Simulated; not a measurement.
## MnO$_{2}$ in the program, single run

The input file (plane waves):

```yaml
crystal:
  lattice:
    - [4.3906252, 0.0, 0.0]
    - [0.0, 4.3906252, 0.0]
    - [0.0, 0.0, 2.88618484]
  atoms:
    - { symbol: Mn, position: [0.0, 0.0, 0.0], spin: 2.8 }
    - { symbol: Mn, position: [0.5, 0.5, 0.5], spin: 2.8 }
    - { symbol: O, position: [0.304, 0.304, 0.0] }
    - { symbol: O, position: [0.696, 0.696, 0.0] }
    - { symbol: O, position: [0.804, 0.196, 0.5] }
    - { symbol: O, position: [0.196, 0.804, 0.5] }
kpoints:
  mp_grid: { grid: [4, 4, 6], shift: [0, 0, 0] }
magnetization:
  spin_polarized: true
scf:
  occupations: { method: fermi_dirac, width: 0.0745 }
hamiltonian:
  pseudopotentials: { kind: paw }
  xc: revpbe
  hubbard: { sites: [{ species: Mn, l: d, u_eff: 6.0 }], double_counting: fll }
basis:
  ecutwfc: 500
output:
  forces: true
  stress: true
  eigenvalues: true
```

Launch command:

```bash
dft run input.yaml --threads 1 --pin off --max-ram 2560MiB --backend cpu --events-out ev --progress --plain --runs-dir out
```

Origin of the cell: a known structure type with other elements, at an estimated volume, so it need not be a known compound.

Output (shortened):

```
SCF iter   1: F=—  HF=-10070.594367 eV  Δρ=1.60e-1  dr2=1.80e1  dr2_m=2.54e0  M=6.269 μB ∫|m|=7.290 μB
SCF iter   2: F=—  HF=-10069.071500 eV  Δρ=4.05e-2  dr2=1.39e0  dr2_m=1.72e-1  M=6.012 μB ∫|m|=7.710 μB  defer=46
SCF iter   3: F=—  HF=-10069.946051 eV  Δρ=2.36e-2  dr2=6.63e-1  dr2_m=1.55e-2  M=6.019 μB ∫|m|=7.897 μB  defer=49
SCF iter   4: F=—  HF=-10070.662215 eV  Δρ=1.98e-2  dr2=4.14e-1  dr2_m=1.25e-2  M=6.044 μB ∫|m|=8.020 μB  defer=49
SCF iter   5: F=—  HF=-10070.901681 eV  Δρ=8.84e-3  dr2=6.87e-2  dr2_m=2.79e-3  M=6.019 μB ∫|m|=7.920 μB  defer=51
SCF iter   6: F=—  HF=-10071.127051 eV  Δρ=6.83e-3  dr2=4.44e-2  dr2_m=2.15e-3  M=6.022 μB ∫|m|=7.896 μB  defer=51
SCF iter   7: F=—  HF=-10071.298373 eV  Δρ=3.66e-3  dr2=5.51e-3  dr2_m=2.60e-3  M=6.028 μB ∫|m|=7.791 μB  defer=52
SCF iter   8: F=—  HF=-10071.302855 eV  Δρ=1.95e-3  dr2=8.57e-4  dr2_m=1.07e-3  M=6.031 μB ∫|m|=7.743 μB  defer=52
SCF iter   9: F=—  HF=-10071.305227 eV  Δρ=1.17e-3  dr2=2.95e-4  dr2_m=2.66e-4  M=6.035 μB ∫|m|=7.673 μB  defer=52
SCF iter  10: F=—  HF=-10071.305554 eV  Δρ=8.11e-4  dr2=4.92e-4  dr2_m=4.19e-5  M=6.038 μB ∫|m|=7.639 μB  defer=52
SCF iter  11: F=—  HF=-10071.305520 eV  Δρ=8.50e-5  dr2=4.56e-6  dr2_m=1.62e-6  M=6.039 μB ∫|m|=7.635 μB  defer=52
SCF iter  12: F=—  HF=-10071.305525 eV  Δρ=3.27e-5  dr2=1.31e-6  dr2_m=1.31e-7  M=6.039 μB ∫|m|=7.633 μB  defer=52
SCF iter  13: F=—  HF=-10071.305526 eV  Δρ=2.58e-5  dr2=6.39e-7  dr2_m=5.11e-8  M=6.039 μB ∫|m|=7.632 μB  defer=52
SCF iter  14: F=-10071.305526 eV  HF=-10071.305526 eV  Δρ=2.98e-6  dr2=2.10e-8  dr2_m=7.29e-10  M=6.039 μB ∫|m|=7.632 μB
SCF 1 converged in 14 iterations: F = -10071.305526 eV  dr2 = 2.10e-8
SCF converged after 14 iterations
Magnetization: 6.0394 μB (30.0197 up, 23.9803 down)
Absolute magnetization: 7.6402 μB (∫|ρ↑−ρ↓|, with the PAW one-centre terms)
Spin contamination: 0.4542 ħ² per cell (⟨S²⟩ above its minimum at these occupations)
Per-site moments (μB) at R_I (Å): [(2.920903, 0.778644), (2.920903, 0.778644), (-0.180651, 0.778644), (-0.180651, 0.778644), (-0.180651, 0.778644), (-0.180651, 0.778644)]
Free energy (F): -10071.305526 eV
Harris-Foulkes:  -10071.305526 eV  (|F-HF|=3.26e-9)
Internal energy: -10071.281641 eV  (E = F + TS)
E sigma→0 (E₀):  -10071.293584 eV
Entropy (-TS):   -0.023885 eV (-3.981 meV/atom)
Fermi energy:    10.569643 eV
--- Per-component energies (eV) ---
  E_band       = -599.314090
  E_kinetic    = 1300.525317
  E_local      = -5447.190429  (includes V_loc(G=0)·N_el)
  E_nonlocal   = 665.413355
  E_hartree    = 2141.292101
  E_xc         = -522.900689
  E_vxc        = -667.029573  (∫ρ·V_xc dr)
  E_hubbard    = 6.799466  (on-site DFT+U / exact-exchange correction)
  E_vhub       = -15.994759  (the Hubbard potential's part of the band-sum identity)
  E_paw        = -3233.352600  (= ΣΔE_a)
  E_vpaw       = -717.633372  (= ΣTr[D̂ρ^β])
  E_aug_tail   = 0.004045  (compensation charges beyond the density's cutoff)
  E_ewald      = -4981.739249
  E_core_change = -0.132958  (= ΣΔE_core)
  E_smearing   = -0.023885  (= −TS)
  Σ components = -10071.305526   (vs F -10071.305526, Δ=0.00e0)
--- Forces (eV/Å), atoms counted from 1 ---
  atom   1  Mn     0.000000    -0.000000     0.000000
  atom   2  Mn     0.000000     0.000000     0.000000
  atom   3  O      0.025998     0.025998     0.000000
  atom   4  O     -0.025998    -0.025998     0.000000
  atom   5  O      0.025998    -0.025998     0.000000
  atom   6  O     -0.025998     0.025998     0.000000
  max |Σ_I F_I| component: 6.94e-18 eV/Å
--- Stress (GPa, compression-positive) ---
       19.692352       0.000000       0.000000
        0.000000      19.692352       0.000000
        0.000000       0.000000      25.813378
  P = ⅓ Tr σ = 21.7327 GPa (217.327 kbar)
Occupation matrices written to <dir>
```

Caveats: forces of this functional can be a tenth off on datasets made under PBE; one start, so the magnetic state may not be the lowest; the k mesh is coarse if the cell is a metal.

It ran for 8.7 s on 1 thread of AMD EPYC 7R13 Processor (Zen 3), with other jobs on the host, peak memory 0.5 GiB, from the program's own first density.
